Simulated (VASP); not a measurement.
Input of a VASP 6.6.1 run:

Contents of INCAR:

```
  ALGO = Fast
  EDIFF = 1E-7
  ENCUT = 520
  ISIF = 2
  ISMEAR = 0
  ISPIN = 2
  LASPH = True
  LCHARG = True
  LDAU = True
  LDAUJ = 0 0
  LDAUL = 2 -1
  LDAUPRINT = 1
  LDAUTYPE = 2
  LDAUU = 8 0
  LELF = True
  LMAXMIX = 4
  LORBIT = 11
  LREAL = False
  LVHAR = True
  LWAVE = False
  MAGMOM = 0.5 0 0
  NBANDS = 22
  NELM = 80
  NUPDOWN = 2
  PREC = Accurate
  SIGMA = 0.05
```

File KPOINTS:

```
k-points
0
Gamma
  7 7 7
```

Contents of POSCAR:

```
TaO2
1.0
    1.5280424400      0.8822157100      4.6198478000
   -1.5280424400      0.8822157100      4.6198478000
    0.0000000000     -1.7644314300      4.6198478000
Ta O
1 2
Direct
    0.0000000000      0.0000000000      0.0000000000
    0.2520000000      0.2520000000      0.2520000000
    0.7480000000      0.7480000000      0.7480000000
```

Potentials or basis: VASP PAW LDA potentials, release 64 (Ta_pv, O).

Run with:

```console
$ cat potpaw_LDA.64/Ta_pv/POTCAR potpaw_LDA.64/O/POTCAR > POTCAR
$ mpirun -np 1 vasp_std > vasp.out
```

Problem. Estimate the pressure.

Solution. 16.3 GPa.

Problem. Estimate the largest force.

Solution. 0.526 eV/Å.

Forces in eV/Å, atoms in the order of the input:
```
Ta   0.000  0.000  0.000
O    0.000  0.000 -0.526
O    0.000  0.000  0.526
```

Caveat: the moment is held away from its start; the total moment is fixed, so each spin has its own Fermi level. The state reached can hang on the start; a lower one may exist.

The LDA+U single point behind this (3 atoms in its input) needed 2.1 min of wall time on one MPI rank of Intel Xeon Platinum 8488C (Sapphire Rapids). The host was shared, so the time is rough.
